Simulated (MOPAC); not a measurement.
**CdO at PM7: moving one setting at a time**

Aim: start from a run with usual settings and see what each changed setting does to the results.

Method: PM7, atoms fixed, no spin polarisation, in MOPAC 23.2.5.

### Step 1. The system as given

Symmetry: P6_3mc, No. 186, hexagonal system. Conventional cell: a = 3.650 Å, b = 3.650 Å, c = 5.635 Å, α = 90.00°, β = 90.00°, γ = 120.00°. Around Cd (site symmetry 3m) lie 4 O at 2.19 to 2.22 Å. O (site symmetry 3m) has 4 Cd at 2.19 to 2.22 Å as nearest neighbours.

Structure file:

```
CELL_PARAMETERS angstrom
3.65007 0.00000 0.00000
-1.82503 3.16105 0.00000
0.00000 0.00000 5.63499
ATOMIC_POSITIONS crystal
Cd 0.33333 0.66667 0.99052
Cd 0.66667 0.33333 0.49052
O 0.33333 0.66667 0.38448
O 0.66667 0.33333 0.88448
```

The structure type (wurtzite) is imposed and need not be the compound's stable one.

### Step 2. The reference run

The gap of PM6 and PM7 is a difference of Hartree-Fock-like orbital energies, with no screening; it often comes out too large, and it hangs on the parameters.

The input, run.mop:

```
PM7 1SCF GRADIENTS AUX(PRECISION=6) THREADS=1
crystal as a cluster of 3x3x2 conventional cells

Cd -0.000000 1 2.107369 1 11.216548 1
Cd 1.825035 1 1.053684 1 2.764068 1
O -0.000000 1 2.107369 1 2.166546 1
O 1.825035 1 1.053684 1 4.984039 1
Cd -0.000000 1 2.107369 1 5.581561 1
Cd 1.825035 1 1.053684 1 8.399055 1
O -0.000000 1 2.107369 1 7.801533 1
O 1.825035 1 1.053684 1 10.619026 1
Cd -1.825035 1 5.268421 1 11.216548 1
Cd -0.000000 1 4.214737 1 2.764068 1
O -1.825035 1 5.268421 1 2.166546 1
O -0.000000 1 4.214737 1 4.984039 1
Cd -1.825035 1 5.268421 1 5.581561 1
Cd -0.000000 1 4.214737 1 8.399055 1
O -1.825035 1 5.268421 1 7.801533 1
O -0.000000 1 4.214737 1 10.619026 1
Cd -3.650069 1 8.429474 1 11.216548 1
Cd -1.825035 1 7.375790 1 2.764068 1
O -3.650069 1 8.429474 1 2.166546 1
O -1.825035 1 7.375790 1 4.984039 1
Cd -3.650069 1 8.429474 1 5.581561 1
Cd -1.825035 1 7.375790 1 8.399055 1
O -3.650069 1 8.429474 1 7.801533 1
O -1.825035 1 7.375790 1 10.619026 1
Cd 3.650069 1 2.107369 1 11.216548 1
Cd 5.475104 1 1.053684 1 2.764068 1
O 3.650069 1 2.107369 1 2.166546 1
O 5.475104 1 1.053684 1 4.984039 1
Cd 3.650069 1 2.107369 1 5.581561 1
Cd 5.475104 1 1.053684 1 8.399055 1
O 3.650069 1 2.107369 1 7.801533 1
O 5.475104 1 1.053684 1 10.619026 1
Cd 1.825035 1 5.268421 1 11.216548 1
Cd 3.650069 1 4.214737 1 2.764068 1
O 1.825035 1 5.268421 1 2.166546 1
O 3.650069 1 4.214737 1 4.984039 1
Cd 1.825035 1 5.268421 1 5.581561 1
Cd 3.650069 1 4.214737 1 8.399055 1
O 1.825035 1 5.268421 1 7.801533 1
O 3.650069 1 4.214737 1 10.619026 1
Cd -0.000000 1 8.429474 1 11.216548 1
Cd 1.825035 1 7.375790 1 2.764068 1
O -0.000000 1 8.429474 1 2.166546 1
O 1.825035 1 7.375790 1 4.984039 1
Cd -0.000000 1 8.429474 1 5.581561 1
Cd 1.825035 1 7.375790 1 8.399055 1
O -0.000000 1 8.429474 1 7.801533 1
O 1.825035 1 7.375790 1 10.619026 1
Cd 7.300139 1 2.107369 1 11.216548 1
Cd 9.125173 1 1.053684 1 2.764068 1
O 7.300139 1 2.107369 1 2.166546 1
O 9.125173 1 1.053684 1 4.984039 1
Cd 7.300139 1 2.107369 1 5.581561 1
Cd 9.125173 1 1.053684 1 8.399055 1
O 7.300139 1 2.107369 1 7.801533 1
O 9.125173 1 1.053684 1 10.619026 1
Cd 5.475104 1 5.268421 1 11.216548 1
Cd 7.300139 1 4.214737 1 2.764068 1
O 5.475104 1 5.268421 1 2.166546 1
O 7.300139 1 4.214737 1 4.984039 1
Cd 5.475104 1 5.268421 1 5.581561 1
Cd 7.300139 1 4.214737 1 8.399055 1
O 5.475104 1 5.268421 1 7.801533 1
O 7.300139 1 4.214737 1 10.619026 1
Cd 3.650069 1 8.429474 1 11.216548 1
Cd 5.475104 1 7.375790 1 2.764068 1
O 3.650069 1 8.429474 1 2.166546 1
O 5.475104 1 7.375790 1 4.984039 1
Cd 3.650069 1 8.429474 1 5.581561 1
Cd 5.475104 1 7.375790 1 8.399055 1
O 3.650069 1 8.429474 1 7.801533 1
O 5.475104 1 7.375790 1 10.619026 1
Tv 10.950208 1 0.000000 1 0.000000 1
Tv -5.475104 1 9.483158 1 0.000000 1
Tv 0.000000 1 0.000000 1 11.269974 1
```

Started as:

```console
$ mopac run.mop
```

Standard output (excerpt; [...] marks lines left out):

```text
[...]
           Empirical Formula: O36 Cd36  =    72 atoms
[...]
     SCF FIELD WAS ACHIEVED
[...]
                                                       MOPAC v23.2.5 Linux
          FINAL HEAT OF FORMATION =      -1197.40429 KCAL/MOL =   -5009.93956 KJ/MOL
          H.o.F. per unit cell    =        -33.26123 KCAL, for 36 unit cells, unit cell = O1 Cd1
          GRADIENT NORM           =        615.50396          =       72.53784 PER ATOM
          IONIZATION POTENTIAL    =          9.929071 EV
          HOMO LUMO ENERGIES (EV) =         -9.929 -2.290
          NO. OF FILLED LEVELS    =        144
          MOLECULAR WEIGHT        =       4622.7384         POINT GROUP:  Cs
          VOLUME OF UNIT CELL     =       1170.303 CUBIC ANGSTROMS
          DENSITY                 =          6.559 GRAMS/CC
                              A   =         10.950 ANGSTROMS
                              B   =         10.950 ANGSTROMS
                              C   =         11.270 ANGSTROMS
[...]
                             CARTESIAN COORDINATES
   1   Cd       -0.000000000     2.107369000    11.216548000
   2   Cd        1.825035000     1.053684000     2.764068000
   3    O       -0.000000000     2.107369000     2.166546000
   4    O        1.825035000     1.053684000     4.984039000
   5   Cd       -0.000000000     2.107369000     5.581561000
   6   Cd        1.825035000     1.053684000     8.399055000
   7    O       -0.000000000     2.107369000     7.801533000
   8    O        1.825035000     1.053684000    10.619026000
   9   Cd       -1.825035000     5.268421000    11.216548000
  10   Cd       -0.000000000     4.214737000     2.764068000
  11    O       -1.825035000     5.268421000     2.166546000
  12    O       -0.000000000     4.214737000     4.984039000
  13   Cd       -1.825035000     5.268421000     5.581561000
[...]
              NET ATOMIC CHARGES AND DIPOLE CONTRIBUTIONS
  ATOM NO.   TYPE          CHARGE      No. of ELECS.   s-Pop       p-Pop
    1         Cd           0.785991        1.2140     0.29338     0.92063
    2         Cd           0.785985        1.2140     0.29337     0.92065
    3          O          -0.785995        6.7860     1.77603     5.00997
    4          O          -0.785985        6.7860     1.77605     5.00994
    5         Cd           0.785997        1.2140     0.29337     0.92063
    6         Cd           0.785978        1.2140     0.29336     0.92066
    7          O          -0.786006        6.7860     1.77603     5.00998
    8          O          -0.785969        6.7860     1.77605     5.00992
    9         Cd           0.785980        1.2140     0.29337     0.92065
   10         Cd           0.785996        1.2140     0.29337     0.92063
   11          O          -0.785975        6.7860     1.77604     5.00993
   12          O          -0.786005        6.7860     1.77603     5.00997
[...]
 * JOB ENDED NORMALLY *
[...]
```

Wall time 5.9 s (1 thread of Arm Neoverse N1, shared host); peak memory 0.026 GiB.

Gap 7.64 eV. The 72 atoms of the cluster fold only a few k-points onto the zone centre, so gap and energy may not be converged in the cluster's size.

### Step 3. Change: CUTOFP = 40

Edit run.mop of step 2 so:

```diff
@@ -1,2 +1,2 @@
-PM7 1SCF GRADIENTS AUX(PRECISION=6) THREADS=1
+PM7 1SCF CUTOFP=40 GRADIENTS AUX(PRECISION=6) THREADS=1
 crystal as a cluster of 3x3x2 conventional cells
```

Started as:

```console
$ mopac run.mop
```

Standard output (excerpt; [...] marks lines left out):

```text
[...]
           Empirical Formula: O36 Cd36  =    72 atoms
[...]
     SCF FIELD WAS ACHIEVED
[...]
                                                       MOPAC v23.2.5 Linux
          FINAL HEAT OF FORMATION =      -1202.12474 KCAL/MOL =   -5029.68989 KJ/MOL
          H.o.F. per unit cell    =        -33.39235 KCAL, for 36 unit cells, unit cell = O1 Cd1
          GRADIENT NORM           =        566.06641          =       66.71157 PER ATOM
          IONIZATION POTENTIAL    =          9.932027 EV
          HOMO LUMO ENERGIES (EV) =         -9.932 -2.283
          NO. OF FILLED LEVELS    =        144
          MOLECULAR WEIGHT        =       4622.7384         POINT GROUP:  Cs
          VOLUME OF UNIT CELL     =       1170.303 CUBIC ANGSTROMS
          DENSITY                 =          6.559 GRAMS/CC
                              A   =         10.950 ANGSTROMS
                              B   =         10.950 ANGSTROMS
                              C   =         11.270 ANGSTROMS
[...]
              NET ATOMIC CHARGES AND DIPOLE CONTRIBUTIONS
  ATOM NO.   TYPE          CHARGE      No. of ELECS.   s-Pop       p-Pop
    1         Cd           0.787698        1.2123     0.29249     0.91981
    2         Cd           0.787692        1.2123     0.29249     0.91982
    3          O          -0.787701        6.7877     1.77604     5.01166
    4          O          -0.787692        6.7877     1.77605     5.01164
    5         Cd           0.787704        1.2123     0.29249     0.91981
    6         Cd           0.787685        1.2123     0.29248     0.91983
    7          O          -0.787712        6.7877     1.77603     5.01168
    8          O          -0.787676        6.7877     1.77606     5.01162
    9         Cd           0.787687        1.2123     0.29249     0.91982
   10         Cd           0.787703        1.2123     0.29249     0.91981
   11          O          -0.787682        6.7877     1.77605     5.01163
   12          O          -0.787712        6.7877     1.77604     5.01167
[...]
 * JOB ENDED NORMALLY *
[...]
```

Wall time 7.3 s (1 thread of Arm Neoverse N1, shared host); peak memory 0.031 GiB.

Against the reference run the gap moves by +0.01 eV and the energy by -2.8 meV/atom.

### Step 4. Change: method = RM1

Edit run.mop of step 3 so:

```diff
@@ -1,2 +1,2 @@
-PM7 1SCF CUTOFP=40 GRADIENTS AUX(PRECISION=6) THREADS=1
+RM1 1SCF GRADIENTS AUX(PRECISION=6) THREADS=1
 crystal as a cluster of 3x3x2 conventional cells
```

Started as:

```console
$ mopac run.mop
```

Standard output:

```text
[... start of the log left out ...]
    64         O          7.3001      4.2147     10.6190
    65        Cd          3.6501      8.4295     11.2165
    66        Cd          5.4751      7.3758      2.7641
    67         O          3.6501      8.4295      2.1665
    68         O          5.4751      7.3758      4.9840
    69        Cd          3.6501      8.4295      5.5816
    70        Cd          5.4751      7.3758      8.3991
    71         O          3.6501      8.4295      7.8015
    72         O          5.4751      7.3758     10.6190

  O: (RM1): G.B. ROCHA, R.O. FREIRE, A.M.SIMAS, J.J.P. STEWART, J. COMP. CHEM. 27, 1101 (2006)
 DATA ARE NOT AVAILABLE FOR ELEMENT NO. 48

          SOME ELEMENTS HAVE BEEN SPECIFIED FOR WHICH
          NO PARAMETERS ARE AVAILABLE.  CALCULATION STOPPED.

          Parameters for some elements are missing

           Empirical Formula: O36 Cd36  =    72 atoms

 ******************************************************************************
 *                                                                            *
 *     Error and normal termination messages reported in this calculation     *
 *                                                                            *
 * Parameters for some elements are missing                                   *
 * JOB ENDED NORMALLY                                                         *
 *                                                                            *
 ******************************************************************************

 TOTAL JOB TIME:             0.01 SECONDS

 == MOPAC DONE ==
```

It took 0.07 s on 1 thread of Arm Neoverse N1, shared host; peak memory 0.013 GiB.

The program refused the job: «Parameters for some elements are missing».

### Step 5. Change: method = MNDOD

Edit run.mop of step 4 so:

```diff
@@ -1,2 +1,2 @@
-RM1 1SCF GRADIENTS AUX(PRECISION=6) THREADS=1
+MNDOD 1SCF GRADIENTS AUX(PRECISION=6) THREADS=1
 crystal as a cluster of 3x3x2 conventional cells
```

Started as:

```console
$ mopac run.mop
```

Standard output (excerpt; [...] marks lines left out):

```text
[...]
           Empirical Formula: O36 Cd36  =    72 atoms
[...]
     SCF FIELD WAS ACHIEVED
[...]
                                                       MOPAC v23.2.5 Linux
          FINAL HEAT OF FORMATION =      -1603.31299 KCAL/MOL =   -6708.26156 KJ/MOL
          H.o.F. per unit cell    =        -44.53647 KCAL, for 36 unit cells, unit cell = O1 Cd1
          GRADIENT NORM           =        274.72945          =       32.37718 PER ATOM
          IONIZATION POTENTIAL    =          9.086798 EV
          HOMO LUMO ENERGIES (EV) =         -9.087  0.141
          NO. OF FILLED LEVELS    =        144
          MOLECULAR WEIGHT        =       4622.7384         POINT GROUP:  Cs
          VOLUME OF UNIT CELL     =       1170.303 CUBIC ANGSTROMS
          DENSITY                 =          6.559 GRAMS/CC
                              A   =         10.950 ANGSTROMS
                              B   =         10.950 ANGSTROMS
                              C   =         11.270 ANGSTROMS
[...]
              NET ATOMIC CHARGES AND DIPOLE CONTRIBUTIONS
  ATOM NO.   TYPE          CHARGE      No. of ELECS.   s-Pop       p-Pop
    1         Cd           0.425174        1.5748     0.55893     1.01590
    2         Cd           0.424847        1.5752     0.55904     1.01611
    3          O          -0.425188        6.4252     1.69644     4.72875
    4          O          -0.424839        6.4248     1.69653     4.72831
    5         Cd           0.425157        1.5748     0.55893     1.01592
    6         Cd           0.424772        1.5752     0.55905     1.01617
    7          O          -0.425238        6.4252     1.69642     4.72882
    8          O          -0.424762        6.4248     1.69650     4.72826
    9         Cd           0.424890        1.5751     0.55903     1.01608
   10         Cd           0.425121        1.5749     0.55895     1.01593
   11          O          -0.424887        6.4249     1.69650     4.72839
   12          O          -0.425136        6.4251     1.69647     4.72866
[...]
 * JOB ENDED NORMALLY *
[...]
```

It took 4.4 s on 1 thread of Arm Neoverse N1, shared host; peak memory 0.025 GiB.

Totals of another method or basis aren't compared here.

### Step 6. Change: method = PM3

Edit run.mop of step 5 so:

```diff
@@ -1,2 +1,2 @@
-MNDOD 1SCF GRADIENTS AUX(PRECISION=6) THREADS=1
+PM3 1SCF GRADIENTS AUX(PRECISION=6) THREADS=1
 crystal as a cluster of 3x3x2 conventional cells
```

Started as:

```console
$ mopac run.mop
```

Standard output (excerpt; [...] marks lines left out):

```text
[...]
           Empirical Formula: O36 Cd36  =    72 atoms
[...]
     SCF FIELD WAS ACHIEVED
[...]
                                                       MOPAC v23.2.5 Linux
          FINAL HEAT OF FORMATION =       1054.06866 KCAL/MOL =    4410.22326 KJ/MOL
          H.o.F. per unit cell    =         29.27968 KCAL, for 36 unit cells, unit cell = O1 Cd1
          GRADIENT NORM           =         77.26954          =       9.10630 PER ATOM
          IONIZATION POTENTIAL    =          5.053245 EV
          HOMO LUMO ENERGIES (EV) =         -5.053 -1.954
          NO. OF FILLED LEVELS    =        144
          MOLECULAR WEIGHT        =       4622.7384         POINT GROUP:  Cs
          VOLUME OF UNIT CELL     =       1170.303 CUBIC ANGSTROMS
          DENSITY                 =          6.559 GRAMS/CC
                              A   =         10.950 ANGSTROMS
                              B   =         10.950 ANGSTROMS
                              C   =         11.270 ANGSTROMS
[...]
              NET ATOMIC CHARGES AND DIPOLE CONTRIBUTIONS
  ATOM NO.   TYPE          CHARGE      No. of ELECS.   s-Pop       p-Pop
    1         Cd           1.309769        0.6902     0.57163     0.11860
    2         Cd           1.309873        0.6901     0.57153     0.11860
    3          O          -1.310377        7.3104     1.90087     5.40951
    4          O          -1.310907        7.3109     1.90085     5.41005
    5         Cd           1.309761        0.6902     0.57164     0.11860
    6         Cd           1.309869        0.6901     0.57153     0.11860
    7          O          -1.310283        7.3103     1.90087     5.40941
    8          O          -1.310839        7.3108     1.90086     5.40998
    9         Cd           1.309725        0.6903     0.57168     0.11860
   10         Cd           1.309831        0.6902     0.57157     0.11860
   11          O          -1.310029        7.3100     1.90091     5.40912
   12          O          -1.310526        7.3105     1.90086     5.40967
[...]
 * JOB ENDED NORMALLY *
[...]
```

Run time: 7.4 s. Hardware: 1 thread of Arm Neoverse N1, shared host; peak memory 0.025 GiB.

Totals of another method or basis aren't compared here.

### Step 7. Change: method = PM8

Edit run.mop of step 6 so:

```diff
@@ -1,2 +1,2 @@
-PM3 1SCF GRADIENTS AUX(PRECISION=6) THREADS=1
+PM8 1SCF GRADIENTS AUX(PRECISION=6) THREADS=1
 crystal as a cluster of 3x3x2 conventional cells
```

Started as:

```console
$ mopac run.mop
```

Standard output:

```text
[... start of the log left out ...]
    64         O          7.3001      4.2147     10.6190
    65        Cd          3.6501      8.4295     11.2165
    66        Cd          5.4751      7.3758      2.7641
    67         O          3.6501      8.4295      2.1665
    68         O          5.4751      7.3758      4.9840
    69        Cd          3.6501      8.4295      5.5816
    70        Cd          5.4751      7.3758      8.3991
    71         O          3.6501      8.4295      7.8015
    72         O          5.4751      7.3758     10.6190

 DATA ARE NOT AVAILABLE FOR ELEMENT NO.  8
 DATA ARE NOT AVAILABLE FOR ELEMENT NO. 48

          SOME ELEMENTS HAVE BEEN SPECIFIED FOR WHICH
          NO PARAMETERS ARE AVAILABLE.  CALCULATION STOPPED.

          Parameters for some elements are missing

           Empirical Formula: O36 Cd36  =    72 atoms

 ******************************************************************************
 *                                                                            *
 *     Error and normal termination messages reported in this calculation     *
 *                                                                            *
 * Parameters for some elements are missing                                   *
 * JOB ENDED NORMALLY                                                         *
 *                                                                            *
 ******************************************************************************

 TOTAL JOB TIME:             0.01 SECONDS

 == MOPAC DONE ==
```

Run time: 0.08 s. Hardware: 1 thread of Arm Neoverse N1, shared host; peak memory 0.013 GiB.

The program refused the job: «Parameters for some elements are missing».

### Step 8. Change: cluster = 1x1x1

The input, run.mop:

```
PM7 1SCF GRADIENTS AUX(PRECISION=6) THREADS=1
crystal as a cluster of 1x1x1 conventional cells

Cd -0.000000 1 2.107369 1 5.581561 1
Cd 1.825035 1 1.053684 1 2.764068 1
O -0.000000 1 2.107369 1 2.166546 1
O 1.825035 1 1.053684 1 4.984039 1
Tv 3.650069 1 0.000000 1 0.000000 1
Tv -1.825035 1 3.161053 1 0.000000 1
Tv 0.000000 1 0.000000 1 5.634987 1
```

Started as:

```console
$ mopac run.mop
```

Standard output:

```text
[... start of the log left out ...]
     2        Cd          1.8250      1.0537      2.7641
     3         O         -0.0000      2.1074      2.1665
     4         O          1.8250      1.0537      4.9840

 General Reference for PM7:
 "Optimization of Parameters for Semiempirical Methods VI: More Modifications to the
 NDDO Approximations and Re-optimization of Parameters", J. J. P. Stewart, J. Mol. Mod., 1:32, 19 (2013)

           Empirical Formula: O2 Cd2  =     4 atoms

          Translation vector length 1:    3.650 Angstroms
          Translation vector length 2:    3.650 Angstroms
          Translation vector length 3:    5.635 Angstroms

          Distance between faces 2 and 3 is unreasonably small: 3.161 Angstroms, min: 4.000
          Distance between faces 1 and 3 is unreasonably small: 3.161 Angstroms, min: 4.000

          One or more translation vectors are unreasonably small
          To over-ride this safety check, add keyword 'GEO-OK'

 ******************************************************************************
 *                                                                            *
 *     Error and normal termination messages reported in this calculation     *
 *                                                                            *
 * One or more translation vectors are unreasonably small                     *
 * JOB ENDED NORMALLY                                                         *
 *                                                                            *
 ******************************************************************************

 TOTAL JOB TIME:             0.01 SECONDS

 == MOPAC DONE ==
```

Run time: 0.07 s. Hardware: 1 thread of Arm Neoverse N1, shared host; peak memory 0.013 GiB.

The program refused the job.

### Step 9. Results

| change | ends | gap (eV) | energy (meV/atom) | pressure (GPa) | time |
| --- | --- | --- | --- | --- | --- |
| none | converged | 7.64 | 0 | – | 5.9 s |
| CUTOFP = 40 | converged | +0.01 | -2.8 | – | 7.3 s |
| method = RM1 | refused | – | – | – | 0.07 s |
| method = MNDOD | converged | +1.59 | – | – | 4.4 s |
| method = PM3 | converged | -4.54 | – | – | 7.4 s |
| method = PM8 | refused | – | – | – | 0.08 s |
| cluster = 1x1x1 | refused | – | – | – | 0.07 s |

The first row holds values, the others changes from it. Keys are the program's: temperature in eV (tblite) or K (CP2K), cutoffs in Ry, CUTOFP in Å. CUTOFP = 40 moves the energy by -2.8 meV/atom. 3 of the 6 changes gave no result. The changed runs test settings; they are no properties of the crystal.
